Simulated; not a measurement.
All numbers below come from an electronic-structure code, DFT PBE, scalar-relativistic, plane waves, PAW. Settings: cutoff 420 eV, Γ-centred meshes spaced at most about 0.3 Å⁻¹, and about 0.25 Å⁻¹ or finer for metals (2π included), Gaussian smearing. No spin polarisation.

Temperature and zero-point effects are left out.

Two relaxed structures of Ta₂SiN₂:

A.

```
Ta Si N
1.0
     3.46221    0.00000    0.00000
    -1.73110    2.99836    0.00000
     0.00000    0.00000    6.50883
Ta Si N
2 1 2
Cartesian
  0.0000 1.9989 1.8962
  1.7311 0.9995 4.6127
  0.0000 0.0000 0.0000
  0.0000 1.9989 4.0810
  1.7311 0.9995 2.4278
```

B.

```
Ta Si N
1.0
     3.48199    0.00000    0.00000
    -1.74100    3.01549    0.00000
     0.00000    0.00000   12.77580
Ta Si N
4 2 4
Direct
  0.33333 0.66667 0.89327
  0.66667 0.33333 0.39327
  0.33333 0.66667 0.60673
  0.66667 0.33333 0.10673
  0.00000 0.00000 0.25000
  0.00000 0.00000 0.75000
  0.33333 0.66667 0.06509
  0.66667 0.33333 0.56509
  0.33333 0.66667 0.43491
  0.66667 0.33333 0.93491
```

Question: Which is lower in energy, and by how much?

Answer: B is lower, by 56 meV/atom. A has space group P-3m1 (No. 164), 13.5 Å³/atom and no gap on its mesh; B has space group P6_3/mmc (No. 194), 13.4 Å³/atom and no gap. In A, around Ta lie 4 N at 2.07–2.18 Å and 3 Si at 2.76 Å; Si is surrounded by 6 Ta at 2.76 Å and 6 N at 3.14 Å; N is surrounded by 4 Ta at 2.07–2.18 Å, 3 N at 2.59 Å and 3 Si at 3.14 Å. In B, around Ta lie 4 N at 2.08–2.20 Å and 3 Si at 2.72 Å; Si has 6 Ta at 2.72 Å and 6 N at 3.10 Å; N has 4 Ta at 2.08–2.20 Å, 3 N at 2.61 Å and 3 Si at 3.10 Å. Both come from invented guesses.

Spin–orbit coupling, which can matter for Ta, is left out. Cells relaxed within their symmetry can be saddle points.
